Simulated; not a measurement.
All numbers below come from DFT PBE, scalar-relativistic, plane waves, PAW. Cutoff 420 eV, Γ-centred meshes of about 0.25 Å⁻¹ or finer for metals and 0.3 Å⁻¹ for insulators (2π included), Gaussian smearing. No spin polarisation.

These are static total energies at zero pressure.

Two relaxed structures of Nb3GeP3S:

A.

```cif
data_structure
_symmetry_space_group_name_H-M 'P4/mmm'
_symmetry_Int_Tables_number 123
_cell_length_a 3.5959
_cell_length_b 3.5959
_cell_length_c 10.5265
_cell_angle_alpha 90.000
_cell_angle_beta 90.000
_cell_angle_gamma 90.000
_cell_volume 136.11
loop_
_atom_site_label
_atom_site_type_symbol
_atom_site_symmetry_multiplicity
_atom_site_Wyckoff_symbol
_atom_site_fract_x
_atom_site_fract_y
_atom_site_fract_z
_atom_site_occupancy
Nb1 Nb 2 h 0.50000 0.50000 0.27889 1
Nb2 Nb 1 b 0.00000 0.00000 0.50000 1
Ge1 Ge 1 a 0.00000 0.00000 0.00000 1
P1 P 2 g 0.00000 0.00000 0.24044 1
P2 P 1 d 0.50000 0.50000 0.50000 1
S1 S 1 c 0.50000 0.50000 0.00000 1
```

B.

```cif
data_structure
_symmetry_space_group_name_H-M 'P4mm'
_symmetry_Int_Tables_number 99
_cell_length_a 4.9164
_cell_length_b 4.9164
_cell_length_c 5.2930
_cell_angle_alpha 90.000
_cell_angle_beta 90.000
_cell_angle_gamma 90.000
_cell_volume 127.94
loop_
_atom_site_label
_atom_site_type_symbol
_atom_site_symmetry_multiplicity
_atom_site_Wyckoff_symbol
_atom_site_fract_x
_atom_site_fract_y
_atom_site_fract_z
_atom_site_occupancy
Nb1 Nb 2 c 0.50000 0.00000 0.32755 1
Nb2 Nb 1 b 0.50000 0.50000 0.95725 1
Ge1 Ge 1 a 0.00000 0.00000 0.99054 1
P1 P 2 c 0.50000 0.00000 0.83186 1
P2 P 1 a 0.00000 0.00000 0.50411 1
S1 S 1 b 0.50000 0.50000 0.44594 1
```

Question: Which would you expect to be lower, and how large is the difference?

Answer: A is lower, by 79 meV/atom. A has space group P4/mmm (No. 123), 17.0 Å³/atom and no gap on its mesh; B has space group P4mm (No. 99), 16.0 Å³/atom and no gap. Counting P or S atoms around Ge and Nb (for each partner element, those within 1.25 times its shortest distance or 1.15 times the sum of covalent radii, where it is the nearest in units of that sum or under 1.3; a plus sign parts groups by distance over the sum of covalent radii; a slash parts the counts of unlike sites), A has Nb 5+1/6, Ge 6 and B has Nb 6, Ge 6. The lower one is the more open, so pressure narrows the difference. Both come from trial cells of a structure search, whose lowest cell (P4mm, 17.3 Å³/atom) lies 24 meV/atom below the lower of the two.

With atoms moved at random, B ended within 5 meV/atom of its own energy, in a cell of lower symmetry. With atoms moved at random, A (by 24 meV/atom) fell into a lower structure. Some types were kept out of the candidates beforehand, so the set may lack a known form.

Wall-clock times, where recorded: PBE cell relaxation (3 runs, 8 atoms), 65 s to 3.3 min each on one thread; PBE phonon run, 8.7 min on 3 threads. They ran on Intel Xeon Platinum 8488C (Sapphire Rapids). Launch command of the longest: `dft run input.yaml --threads 3 --pin off --max-ram 7680MiB --backend cpu --events-out ev --progress --plain --runs-dir out`. The times give a sense of scale, and aren't a controlled comparison. The hosts were shared, and the program was a development build.
